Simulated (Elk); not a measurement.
## A metal with nuclear charge 3.66 (Li–Be)

Fractional nuclear charges stand for the mean of neighbouring elements (the virtual-crystal approximation); no such atom exists.

Elk 11.2.3 (with local patches), all-electron APW+lo, PBE, scalar-relativistic bands, R·Kmax = 7.5, lmax = 8, energies extrapolated to zero smearing, Fermi–Dirac smearing of 0.054 eV, spheres of 2.25 bohr, meshes bcc 19×19×19, fcc 18×18×18, hcp 17×17×9; all structures at 12.09 Å³/atom, hcp at c/a = 1.62. For eight real non-magnetic metals such differences agreed with a second LAPW code within 2 meV/atom on the same meshes, but the meshes themselves leave up to 10 meV/atom. N(EF) comes from the interpolated density of states. The volume was set, not relaxed.

```
structure  E − E(bcc, no spin) (meV/atom)  N(EF), interpolated DOS (states/eV/atom)
      bcc                             0.0                                         ?
      fcc                            29.0                                         ?
      hcp                            26.4                                      0.32
```

Task: Give the missing entry: row "bcc", column "N(EF), interpolated DOS (states/eV/atom)".

Result: 0.25.

Task: Give the missing entry: row "fcc", column "N(EF), interpolated DOS (states/eV/atom)".

Result: 0.29.

Cost: 3 timed runs behind this took 12 to 25 s of wall time each, on one thread of Arm Neoverse N1. Launch command: `OMP_NUM_THREADS=1 elk`. The hosts were shared with other jobs, which can slow a run.
